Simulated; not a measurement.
Two states of Mn$_{3}$IrN

```
CELL_PARAMETERS angstrom
3.94604 0.05263 -0.05615
0.05263 3.93558 -0.00275
-0.05615 -0.00275 4.01778
ATOMIC_POSITIONS crystal
Ir 0.99820 0.99535 0.99233
Mn 0.99038 0.49275 0.49129
Mn 0.49840 0.00014 0.51048
Mn 0.50008 0.50685 0.00070
N 0.50157 0.49813 0.51094
```

The numbers come from plane-wave PAW DFT: HSE06, 420 eV, 5×5×5 Γ-centred k points, fermi-dirac occupations (width 0.0304 eV). Nothing was relaxed.

State A: Mn2 down, Mn3 up, Mn4 down (collinear spin). State B: Mn2 down, Mn3 up, Mn4 up (collinear spin).

Task: Compare the two self-consistent states.

Result: State B is lower by 1.1 meV an atom at zero smearing. So small a gap isn't resolved on this mesh where a state is a metal.

```json
{"state": "A", "free energy (meV/atom)": "1.1", "largest moment in a small sphere (μB)": "3.49", "net moment (μB/cell)": "4.09", "gap on mesh (eV)": "metal", "pressure (GPa)": "4.3", "largest force (eV/Å)": "0.93"}
{"state": "B", "free energy (meV/atom)": "0.0", "largest moment in a small sphere (μB)": "3.50", "net moment (μB/cell)": "4.09", "gap on mesh (eV)": "metal", "pressure (GPa)": "4.4", "largest force (eV/Å)": "0.88"}
```

Origin: a strained cell with displaced atoms, so it need not be a known compound. Caveats: the k mesh is coarse if the cell is a metal; the exchange threshold is loose for a stress; the SCF threshold is loose for a stress.

Cost: of two timed runs behind this (inputs of 5 atoms), the shorter needed 8.3 min of wall time and the longer 11 min, on 2 threads (processor not recorded). The program was a development build.
